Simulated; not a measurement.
VIr with and without relativity

```xyz
4
Lattice="2.9084 -3.3784 0.0000 2.9084 3.3784 0.0000 0.0000 0.0000 2.8125" Properties=species:S:1:pos:R:3 pbc="T T T"
V     1.7224    0.0000    0.0000
V     4.0944    0.0000    0.0000
Ir    2.9084   -1.9198    1.4062
Ir    2.9084    1.9198    1.4062
```

The cell comes from a relaxation on PAW files under the same functional, begun from a database entry that needn't be the ground state.

All-electron LAPW under PBE, with a Γ-centred 8×8×13 k mesh, Fermi–Dirac smearing of 0.05 eV, spin-polarised from start moments V1 1.5, V2 1.5 μB. The basis error target is 0.5 meV/atom. The same cell is solved at each level of relativity (Schrödinger's equation, the scalar-relativistic one), and each level may then relax the cell.

The elements are taken as Ir fcc, V bcc, each relaxed on PAW files under the same functional and computed by the same method as the compound; zero-point and thermal terms are left out. Formation energies keep the scalar-relativistic cells of compound and elements, so at the other levels neither side is at rest.

The start moments died away, and the runs ended non-magnetic.

Spin–orbit coupling wasn't run.

| level | P at the cell (GPa) | gap (eV) | ΔE(formation) at the fixed cells (eV/atom) | relaxed V (Å³/atom) |
| --- | --- | --- | --- | --- |
| scalar-relativistic | -0.06 | 0.00 | -0.528 | 13.81 |
| non-relativistic | ? | 0.00 | -0.402 | ? |

(1) Fill in "P at the cell (GPa)" for the row "non-relativistic".

(2) Fill in "relaxed V (Å³/atom)" for the row "non-relativistic".

(3) Does scalar relativity shrink or swell this crystal?

(4) How do the Löwdin populations move when relativity is switched off?

## Answers

(1) 18.96.

(2) 14.89.

(3) It shrinks it by 7.2 % in volume against the non-relativistic cell.

(4) Ir 6s 1.01 → 0.87, Ir 5d 7.92 → 8.16 electrons an atom. The projections hold only the shells that the free atoms fill, so charge of other character is partly counted to these shells and partly left out.

Run times: 4 timed runs behind this (inputs of 4 atoms) took 3.1 to 15 min of wall time each, on 2 threads of Intel Xeon 6975P-C (Granite Rapids). Launch command: `dft run input.yaml --threads 2 --pin off --max-ram 6144MiB --backend cpu --events-out ev --progress --plain --runs-dir out`. The hosts were shared, so the times are rough. The program was a development build.
